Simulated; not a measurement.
A simulated pattern of a form of Si7B. Kinematic powder pattern with Cu Kα radiation (1.5418 Å), neutral-atom form factors and the Lorentz–polarisation factor, no thermal motion; peaks from 8° to 90° over 1 % of the strongest.

| 2θ (°) | d (Å) | I (%) |
| --- | --- | --- |
| 23.91 | 3.722 | 3.7 |
| 29.39 | 3.039 | 100 |
| 38.23 | 2.354 | 8.8 |
| 42.04 | 2.149 | 7.8 |
| 48.94 | 1.861 | 61 |
| 52.12 | 1.755 | 3.5 |
| 55.18 | 1.665 | 1.8 |
| 58.12 | 1.587 | 34 |
| 66.45 | 1.407 | 2.7 |
| 71.72 | 1.316 | 8.8 |
| 74.29 | 1.277 | 4.1 |
| 76.83 | 1.241 | 3.5 |
| 79.34 | 1.208 | 14 |
| 84.31 | 1.149 | 2.1 |
| 86.77 | 1.122 | 1.5 |

The cell is a computed one, relaxed with DFT PBE, scalar-relativistic, plane waves, PAW, from a structure search; it needn't be the ground state.

Q: Give the space group, the cell and the sites.

A: Space group P-43m (No. 215), cubic, a = 5.264 Å. Around Si on a site of symmetry 3m lie 1 B at 2.07 Å and 3 Si at 2.36 Å; Si on a site of symmetry -42m is surrounded by 4 Si at 2.36 Å; B has 4 Si at 2.07 Å.

```cif
data_structure
_symmetry_space_group_name_H-M 'P-43m'
_symmetry_Int_Tables_number 215
_cell_length_a 5.2640
_cell_length_b 5.2640
_cell_length_c 5.2640
_cell_angle_alpha 90.000
_cell_angle_beta 90.000
_cell_angle_gamma 90.000
_cell_volume 145.87
loop_
_atom_site_label
_atom_site_type_symbol
_atom_site_symmetry_multiplicity
_atom_site_Wyckoff_symbol
_atom_site_fract_x
_atom_site_fract_y
_atom_site_fract_z
_atom_site_occupancy
Si1 Si 4 e 0.22687 0.22687 0.22687 1
Si2 Si 3 c 0.00000 0.50000 0.50000 1
B1 B 1 a 0.00000 0.00000 0.00000 1
```

This is the computed cell; others can give like lines.

Run time: one of the runs behind this, the PBE cell relaxation (8 atoms in its input), took 11 s (wall time) on one thread of AMD EPYC 9R45 (Zen 5), with a peak memory of 0.4 GiB. Launch command: `dft run input.yaml --threads 1 --pin off --max-ram 2560MiB --backend cpu --events-out ev --progress --plain --runs-dir out`. The host was shared with other jobs. The program was a development build.
